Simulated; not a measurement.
Computed with an electronic-structure code, DFT PBE, scalar-relativistic, plane waves, PAW. Settings: cutoff 420 eV, Γ-centred meshes spaced at most about 0.3 Å⁻¹, and about 0.25 Å⁻¹ or finer for metals (2π included), Gaussian smearing. No spin polarisation.

Temperature and zero-point effects are left out.

Question: Order these relaxed structures of SiB2 by energy, lowest first, with the energy over the lowest of them.
1.

```
CELL_PARAMETERS angstrom
4.11457 0.00000 0.00000
0.00000 4.11457 0.00000
0.00000 0.00000 4.96487
ATOMIC_POSITIONS crystal
Si 0.50000 0.50000 0.00000
Si 0.00000 0.00000 0.50000
B 0.13607 0.36393 0.25000
B 0.86393 0.63607 0.25000
B 0.36393 0.86393 0.75000
B 0.63607 0.13607 0.75000
```

2.

```
CELL_PARAMETERS angstrom
-1.49881 2.06812 2.33789
1.49881 -2.06812 2.33789
1.49881 2.06812 -2.33789
ATOMIC_POSITIONS crystal
Si 0.00000 0.00000 0.00000
B 0.32528 0.82528 0.50000
B 0.67472 0.17472 0.50000
```

3.

```
CELL_PARAMETERS angstrom
0.00000 2.43756 2.43756
2.43756 0.00000 2.43756
2.43756 2.43756 0.00000
ATOMIC_POSITIONS crystal
Si 0.00000 0.00000 0.00000
B 0.25000 0.25000 0.25000
B 0.75000 0.75000 0.75000
```

4.

```
CELL_PARAMETERS angstrom
3.19338 1.84370 4.54044
-3.19338 1.84370 4.54044
0.00000 -3.68740 4.54044
ATOMIC_POSITIONS crystal
Si 0.73247 0.73247 0.73247
Si 0.34140 0.34140 0.34140
Si 0.72364 0.18630 0.72364
Si 0.72364 0.72364 0.18630
Si 0.18630 0.72364 0.72364
B 0.87587 0.33280 0.87587
B 0.33280 0.87587 0.87587
B 0.87587 0.87587 0.33280
B 0.13659 0.66106 0.13659
B 0.13659 0.13659 0.66106
B 0.66106 0.13659 0.13659
B 0.49345 0.49345 0.49345
B 0.18084 0.18084 0.91862
B 0.91862 0.18084 0.18084
B 0.18084 0.91862 0.18084
```

Answer: 4 (0 meV/atom), 2 (311 meV/atom), 1 (337 meV/atom), 3 (625 meV/atom). Forms: cell 4 R3m; cell 2 Immm; cell 1 P-4n2; cell 3 fluorite type, Fm-3m. Counting B atoms around Si (those within 1.25 times the shortest such distance or 1.15 times the sum of covalent radii; a slash parts the counts of unlike sites): cell 4 has Si 3/4; cell 2 has Si 8; cell 1 has Si 4; cell 3 has Si 8. Cell 4 holds B–B units of three or more atoms (shortest 1.67 Å); cell 2 holds B–B pairs (shortest 1.63 Å); cell 1 holds B–B pairs (shortest 1.58 Å) (bonds between like non-metal atoms; other contacts aren't counted). All come from invented guesses. Even the lowest of the cells shown lies +0.41 eV/atom against the elements.

For metals, differences of a few meV/atom aren't resolved. Cells relaxed within their symmetry can be saddle points. Some structure types and database cells were kept out of the candidates from the start, so a known form may be missing.
